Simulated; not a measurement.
Level of theory: DFT PBE, scalar-relativistic, plane waves, PAW. Settings: cutoff 420 eV, Γ-centred meshes spaced at most about 0.3 Å⁻¹, and about 0.25 Å⁻¹ or finer for metals (2π included), Gaussian smearing. No spin polarisation in the final relaxations.

These are static total energies at zero pressure.

Two forms of GeSb4Se were relaxed alike.

A.

```xyz
6
Lattice="6.0365 0.0000 0.0000 -3.0182 5.2277 0.0000 0.0000 0.0000 5.4700" Properties=species:S:1:pos:R:3 pbc="T T T"
Ge    3.0182    1.7426    0.0000
Sb    0.0000    3.4852    0.0000
Sb    0.0000    1.7129    2.7350
Sb    1.5348    4.3713    2.7350
Sb   -1.5348    4.3713    2.7350
Se    0.0000    0.0000    0.0000
```

B.

```xyz
6
Lattice="4.4241 0.0000 0.0000 0.0000 4.4241 0.0000 0.0000 0.0000 9.0012" Properties=species:S:1:pos:R:3 pbc="T T T"
Ge    0.0000    0.0000    0.0000
Sb    2.2121    0.0000    6.8415
Sb    0.0000    2.2121    2.1597
Sb    2.2121    0.0000    2.1597
Sb    0.0000    2.2121    6.8415
Se    2.2121    2.2121    4.5006
```

Problem. Which would you expect to be lower, and how large is the difference?

Solution. B is lower, by 228 meV/atom. A has space group P-6m2 (No. 187), 28.8 Å³/atom and no gap on its mesh; B has space group P4/mmm (No. 123), 29.4 Å³/atom and no gap. Counting Ge or Sb atoms around Se (for each partner element, those within 1.25 times its shortest distance or 1.15 times the sum of covalent radii, where it is the nearest in units of that sum or under 1.3; the shortest distance is added where it is long for a bond), A has Se 9 from 3.2 Å and B has Se 8 from 3.2 Å. A holds Sb–Sb nets (shortest 2.97 Å); in B the shortest Sb–Sb distance is 3.13 Å, near bonding range too. Even the lower one lies +0.29 eV/atom against the reference forms of the elements (uncorrected), so neither is stable at this level. Both come from invented guesses. A third cell relaxed alike, in P6/mmm, lies 48 meV/atom below the lower of the two.

Spin–orbit coupling, which can matter for Sb, is left out. Cells relaxed within their symmetry can be saddle points.

Timing: 3 of the runs behind this (PBE cell relaxation; inputs of 6 atoms) took 2.5 to 7.5 min of wall time each, on one thread of Intel Xeon at 2.7 GHz. Launch command: `dft run input.yaml --threads 1 --pin off --max-ram 2560MiB --backend cpu --events-out ev --progress --plain --runs-dir out`. The hosts were shared, so the times are rough. The program was a development build.
